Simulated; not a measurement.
The calculation used DFT PBE, scalar-relativistic, plane waves, PAW. All cells share a 420 eV cutoff and Γ-centred k meshes spaced at most about 0.3 Å⁻¹ (about 0.25 or finer for metals, 2π included). No spin polarisation.

All energies are static (0 K, no zero-point motion).

Compare these two cells of Sc₂InN₂, each relaxed at this level.

A.

Space group P-3m1 (No. 164). a = 3.612 Å, b = 3.612 Å, c = 8.049 Å, α = 90.00°, β = 90.00°, γ = 120.00°
```json
{"atom": "Sc", "site": "2d", "symmetry": "3m.", "x": "0.3333", "y": "0.6667", "z": "0.3601"}
{"atom": "In", "site": "1a", "symmetry": "-3m.", "x": "0.0000", "y": "0.0000", "z": "0.0000"}
{"atom": "N", "site": "2d", "symmetry": "3m.", "x": "0.3333", "y": "0.6667", "z": "0.6308"}
```

B.

Space group I4/mmm (No. 139). a = 4.253 Å, b = 4.253 Å, c = 11.295 Å, α = 90.00°, β = 90.00°, γ = 90.00°
```csv
atom,site,symmetry,x,y,z
Sc,4d,-4m2,0.0000,0.5000,0.2500
In,2a,4/mmm,0.0000,0.0000,0.0000
N,4e,4mm,0.0000,0.0000,0.2246
```

Task: Which is lower in energy, and by how much?

Result: A is lower, by 226 meV/atom. A has space group P-3m1 (No. 164), 18.2 Å³/atom and no gap on its mesh; B has space group I4/mmm (No. 139), 20.4 Å³/atom and no gap. Counting N atoms around In and Sc (those within 1.25 times the shortest such distance or 1.15 times the sum of covalent radii; the shortest distance is added where it is long for a bond), A has Sc 4, In 6 from 3.6 Å and B has Sc 4, In 2 from 2.5 Å. The denser one is the lower, and pressure would at first widen the difference. Both come from invented guesses. Shaken at random and relaxed again, A falls into a cell with space group R3m (No. 160), 102 meV/atom lower and the lowest form computed, so it is a saddle point or a shallow minimum.

A magnetic state wasn't ruled out in cells without spin, among them P-3m1, I4/mmm. Cells without such a test can be saddle points. Some structure types and database cells were kept out of the candidates from the start, so a known form may be missing.
